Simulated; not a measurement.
Level of theory: DFT PBE, scalar-relativistic, plane waves, PAW, and for the lanthanide a 4f-in-core norm-conserving potential. All cells share a 660 eV cutoff and Γ-centred k meshes spaced at most about 0.3 Å⁻¹ (about 0.25 or finer for metals, 2π included). No spin polarisation in the final relaxations.

Temperature and zero-point effects are left out.

Two relaxed structures of PrB:

1.

```
CELL_PARAMETERS angstrom
0.00000 2.80918 2.80918
2.80918 0.00000 2.80918
2.80918 2.80918 0.00000
ATOMIC_POSITIONS crystal
Pr 0.50000 0.50000 0.50000
B 0.00000 0.00000 0.00000
```

2.

```
CELL_PARAMETERS angstrom
0.00000 2.98976 2.98976
2.98976 0.00000 2.98976
2.98976 2.98976 0.00000
ATOMIC_POSITIONS crystal
Pr 0.00000 0.00000 0.00000
B 0.25000 0.25000 0.25000
```

**Question.** Which would you expect to be lower, and how large is the difference?

**Answer.** Cell 1 is lower, by 0.38 eV/atom. Cell 1 has the rock salt type, space group Fm-3m (No. 225), 22.2 Å³/atom and no gap on its mesh; cell 2 has the zinc blende type, space group F-43m (No. 216), 26.7 Å³/atom and no gap. Counting B atoms around Pr (those within 1.25 times the shortest such distance or 1.15 times the sum of covalent radii, 1.27 where that leaves under three), cell 1 has Pr 6 and cell 2 has Pr 4. The denser one is the lower, and pressure would at first widen the difference. Even the lower one lies +0.55 eV/atom against the reference forms of the elements (uncorrected), so neither is stable at this level. Both come from invented guesses. A third cell relaxed alike, in Pm-3m, lies 64 meV/atom below the lower of the two.

Cells relaxed within their symmetry can be saddle points.

The lanthanide is trivalent by construction, without f bands, f moments or other valences.

Timing: 3 of the runs behind this (PBE cell relaxation; inputs of 2 atoms) took 57 s to 2.7 min of wall time each, on one thread of Intel Xeon at 2.5 GHz (Skylake/Cascade Lake). Launch command: `dft run input.yaml --threads 1 --pin off --max-ram 2560MiB --backend cpu --events-out ev --progress --plain --runs-dir out`. The hosts were shared, so the times are rough. The program was a development build.
